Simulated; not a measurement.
## Zn started on a Si site in α-quartz SiO2, 72 atoms, charge −2

All numbers come from an electronic-structure code (PAW, plane waves, no spin–orbit coupling) at the single k point (¼, ¼, ¼) without its symmetry partners. The atoms were relaxed with PBEsol in a fixed cell; other functionals are single points on those atoms unless said otherwise. The valence top and gap of the host come from its small cell on a dense mesh, with the band extrema sought between the mesh points, lined up by the mean potential, PBEsol gap 5.72 eV, HSE06 gap 7.67 eV. The charge correction uses an assumed dielectric constant of 4.5.

Relaxed structure:

```xyz
72
Lattice="9.9016 0.0000 0.0000 -4.9508 8.5751 0.0000 0.0000 0.0000 10.8859" Properties=species:S:1:pos:R:3 pbc="T T T"
Si    2.3604    0.0537    1.8907
Si    2.1938    0.0768    7.3118
Si   -0.1978    4.2452    1.8366
Si   -0.2082    4.4237    7.1988
Si    2.2886    8.5274    1.8423
Si    2.3470    8.5606    7.2652
Si    4.8515    4.2399    1.7806
Si    4.8707    4.1691    7.1890
Si   -1.0226    1.9387    3.5772
Si   -1.1349    2.0699    8.9993
Si    6.2410    6.3136    3.6234
Si    6.2444    6.2396    9.0473
Si    3.9403    2.0296    3.6909
Si    3.7766    1.9468    9.0517
Si    1.1812    6.3006    3.7002
Si    1.2448    6.3234    9.1089
Si    1.3296    2.3028    0.0009
Si   -1.2009    6.5593    0.0373
Si   -1.2813    6.6578    5.5313
Si    6.2808    2.2381   10.8532
Si    6.4118    2.2191    5.3550
Si    3.7507    6.4948    0.0004
Si    3.7332    6.4616    5.4463
Zn    1.4008    2.4169    5.4461
O     1.4458    1.1506    1.1299
O     1.2086    1.2380    6.9475
O    -1.1245    5.3893    1.1532
O    -1.2524    5.6397    6.7964
O     6.3520    1.0980    1.1162
O     6.3723    1.0874    6.5335
O     3.8576    5.3527    1.1435
O     3.9062    5.3111    6.5683
O     3.3357    0.6483    3.0269
O     3.2690    0.5179    8.4994
O     0.6583    4.9298    3.0265
O     0.6691    4.9623    8.4916
O     8.1697    0.5782    2.9861
O     8.2452    0.6573    8.3929
O     5.7922    4.9292    2.9085
O     5.7590    4.8341    8.3940
O     3.2264    2.6195    4.9530
O     2.7668    2.5592   10.1782
O     0.1776    6.8851    4.8348
O     0.2627    6.8524   10.2896
O     7.9214    2.4414    4.8245
O     7.7113    2.5155   10.1624
O     5.1479    6.7466    4.7272
O     5.1938    6.7269   10.1984
O     0.4762    1.6679    3.9410
O     0.2714    1.8242    9.7612
O    -2.2418    6.0617    4.3513
O    -2.2220    6.0456    9.7749
O     5.5182    1.7384    4.0866
O     5.2285    1.7158    9.7399
O     2.6510    6.0362    4.3238
O     2.7068    6.0193    9.7432
O    -1.1800    3.0905    2.3897
O    -1.1026    3.2090    7.8609
O    -3.5546    7.4726    2.4982
O    -3.5795    7.3563    7.9016
O     3.9602    3.0625    2.4010
O     3.9456    3.0292    7.8611
O     1.3152    7.4042    2.4972
O     1.3705    7.4808    7.9789
O     0.8345    3.6781    0.7064
O     0.6690    4.1006    5.9431
O    -1.6803    7.9365    0.7253
O    -1.8414    8.0761    6.0647
O     5.8003    3.6512    0.6010
O     5.8789    3.5954    6.0528
O     3.2339    7.8618    0.6891
O     3.2722    7.8291    6.1653
```

Chemical potentials μ are those of reference phases of the elements at zero temperature by the same functional (the usual solids, diamond for C, grey Sn, and the molecules H2, N2, O2, F2, Cl2, Br2 and S8).

```tsv
functional	E(defect) − E(host) − Σ nμ + q·E_VBM (eV)	monopole (eV)	alignment (eV)	formation energy at E_F = VBM (eV)	moment (μB)	wall time, shared host
PBEsol	11.31	1.86	-0.16	13.01	0 (no spin)	85 s on 7 threads of Neoverse-V2 (relaxation)
HSE06	13.88	1.86	-0.14	15.60	0 (no spin)	4.1 min on 7 threads of Neoverse-V2
```

HSE06 one-electron levels near the gap (the ten most localised at most), from the host's valence top, not corrected for the charge's images:

```csv
level (eV),spin,filling,atoms sharing it,element of the atom with most weight
-0.25,both,2.00,27.8,spread
-0.18,both,2.00,23.1,spread
0.40,both,2.00,6.7,O
0.64,both,2.00,6.0,O
0.83,both,2.00,7.4,O
1.02,both,2.00,6.3,O
1.17,both,2.00,6.0,O
1.30,both,2.00,6.6,O
1.50,both,2.00,6.5,O
1.58,both,2.00,6.6,O
```

All elements are taken at their own reference at once; growth conditions shift these energies, within the limits that competing phases set.

One k point and a cell of this size can leave errors of several tenths of an eV in such numbers.
